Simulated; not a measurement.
Level of theory: DFT PBE, scalar-relativistic, plane waves, PAW. Several structures of Be₂S were relaxed, and the powder pattern of one of them was computed from 10° to 70° in 2θ (λ = 1.5406 Å; lines under 1 % are left out).

Cu Kα1 powder pattern (kinematic, no thermal factors).
```csv
2θ (°),relative intensity
10.54,22
21.17,100
27.95,4
29.74,60
30.15,66
31.99,4
32.39,44
35.67,10
38.37,15
39.66,8
42.54,17
43.11,19
43.43,23
45.32,3
46.44,11
47.00,2
47.76,1
51.57,26
51.65,2
52.67,5
53.94,11
55.09,1
55.89,14
55.92,4
56.62,14
57.75,6
58.65,1
60.38,1
61.76,13
61.94,5
62.68,8
63.08,7
64.13,8
65.22,5
66.14,8
66.88,1
67.80,3
```

Question: Which structure gives it?
A.

```cif
data_structure
_symmetry_space_group_name_H-M 'C2/m'
_symmetry_Int_Tables_number 12
_cell_length_a 5.5276
_cell_length_b 3.9074
_cell_length_c 8.3916
_cell_angle_alpha 90.000
_cell_angle_beta 91.974
_cell_angle_gamma 90.000
_cell_volume 181.14
loop_
_atom_site_label
_atom_site_type_symbol
_atom_site_symmetry_multiplicity
_atom_site_Wyckoff_symbol
_atom_site_fract_x
_atom_site_fract_y
_atom_site_fract_z
_atom_site_occupancy
Be1 Be 4 i 0.11585 0.00000 0.20963 1
Be2 Be 4 e 0.25000 0.25000 0.00000 1
S1 S 4 i 0.76031 0.00000 0.26588 1
```

B.

```cif
data_structure
_symmetry_space_group_name_H-M 'P-6m2'
_symmetry_Int_Tables_number 187
_cell_length_a 3.2555
_cell_length_b 3.2555
_cell_length_c 4.4492
_cell_angle_alpha 90.000
_cell_angle_beta 90.000
_cell_angle_gamma 120.000
_cell_volume 40.84
loop_
_atom_site_label
_atom_site_type_symbol
_atom_site_symmetry_multiplicity
_atom_site_Wyckoff_symbol
_atom_site_fract_x
_atom_site_fract_y
_atom_site_fract_z
_atom_site_occupancy
Be1 Be 2 h 0.33333 0.66667 0.73438 1
S1 S 1 a 0.00000 0.00000 0.00000 1
```

C.

```cif
data_structure
_symmetry_space_group_name_H-M 'P4/nmm:1'
_symmetry_Int_Tables_number 129
_cell_length_a 3.0840
_cell_length_b 3.0840
_cell_length_c 8.0298
_cell_angle_alpha 90.000
_cell_angle_beta 90.000
_cell_angle_gamma 90.000
_cell_volume 76.37
loop_
_atom_site_label
_atom_site_type_symbol
_atom_site_symmetry_multiplicity
_atom_site_Wyckoff_symbol
_atom_site_fract_x
_atom_site_fract_y
_atom_site_fract_z
_atom_site_occupancy
Be1 Be 2 a 0.00000 0.00000 0.00000 1
Be2 Be 2 c 0.50000 0.00000 0.77452 1
S1 S 2 c 0.50000 0.00000 0.28944 1
```

D.

```cif
data_structure
_symmetry_space_group_name_H-M 'I-42d'
_symmetry_Int_Tables_number 122
_cell_length_a 4.1156
_cell_length_b 4.1156
_cell_length_c 8.9229
_cell_angle_alpha 90.000
_cell_angle_beta 90.000
_cell_angle_gamma 90.000
_cell_volume 151.13
loop_
_atom_site_label
_atom_site_type_symbol
_atom_site_symmetry_multiplicity
_atom_site_Wyckoff_symbol
_atom_site_fract_x
_atom_site_fract_y
_atom_site_fract_z
_atom_site_occupancy
Be1 Be 8 d 0.83871 0.25000 0.12500 1
S1 S 4 b 0.50000 0.50000 0.00000 1
```

Answer: A. Its strongest line, at 2θ = 21.17°, has d = λ/(2 sin θ) = 4.193 Å and is the (0 0 2) reflection of the conventional C2/m cell with a = 5.528 Å, b = 3.907 Å, c = 8.392 Å, β = 92.0°. The others have their strongest lines at 37.7° (B); 31.0° (C); 23.8° (D).

The cells needn't be stable.
